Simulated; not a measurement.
**Ga-69 nuclear quadrupole resonance in Ga2P3H3O9**

Cell: a structure deposited in the COD, ions relaxed with PBE at fixed cell.

```cif
data_Ga2P3H3O9
_symmetry_space_group_name_H-M 'P6_3/m'
_symmetry_Int_Tables_number 176
_cell_length_a 7.9138
_cell_length_b 7.9138
_cell_length_c 7.2406
_cell_angle_alpha 90.000
_cell_angle_beta 90.000
_cell_angle_gamma 120.000
loop_
_atom_site_label
_atom_site_type_symbol
_atom_site_symmetry_multiplicity
_atom_site_Wyckoff_symbol
_atom_site_fract_x
_atom_site_fract_y
_atom_site_fract_z
Ga Ga 4 f 0.3333 0.6667 0.9515
H H 6 h 0.1804 0.1487 0.2500
P P 6 h 0.0478 0.6961 0.2500
O17 O 12 i 0.1672 0.7422 0.0725
O29 O 6 h 0.8743 0.4809 0.2500
```

One atom of each set is listed.

All values are calculated (DFT, r2SCAN, plane waves and PAW, scalar-relativistic, 500 eV cutoff, Γ-centred 3×3×3 k-points, Fermi–Dirac smearing 0.02 eV), not measured.

Ga-69: I = 3/2, Q = 171.0 mb (year-2017 value). Static lattice, zero field.

Question: At which frequencies do the Ga-69 NQR lines lie?

Answer: For I = 3/2 there is one line, ν = (|C_Q|/2)(1 + η²/3)^½.

| site | atoms | V_zz (10²¹ V/m²) | C_Q (MHz) | η | line frequencies (MHz) |
| --- | --- | --- | --- | --- | --- |
| Ga | 4 | 1.52 | 6.30 | 0.00 | 3.15 |

Question: And for Ga-71 (I = 3/2, Q = 107.0 mb) on Ga?

Answer: C_Q scales with Q to 3.94 MHz, with lines at 1.97 MHz.

An axis of threefold or higher order runs through Ga, so V_zz lies along it and η is zero.

The largest force is 0.4 eV/Å, so the atoms aren't at the calculated equilibrium and relaxing them would move these values. The entry's hydrogen positions were far off; the other atoms hardly move on relaxation.

Run time: the run behind this (34 atoms in its input) needed 70 s of wall time on one thread of Intel Xeon Platinum 8259CL (Skylake/Cascade Lake). Command: `dft run input.yaml --threads 1 --pin off --max-ram 3072MiB --backend cpu --events-out ev --progress --plain --runs-dir out`. The host was shared with other jobs. The program was a development build.
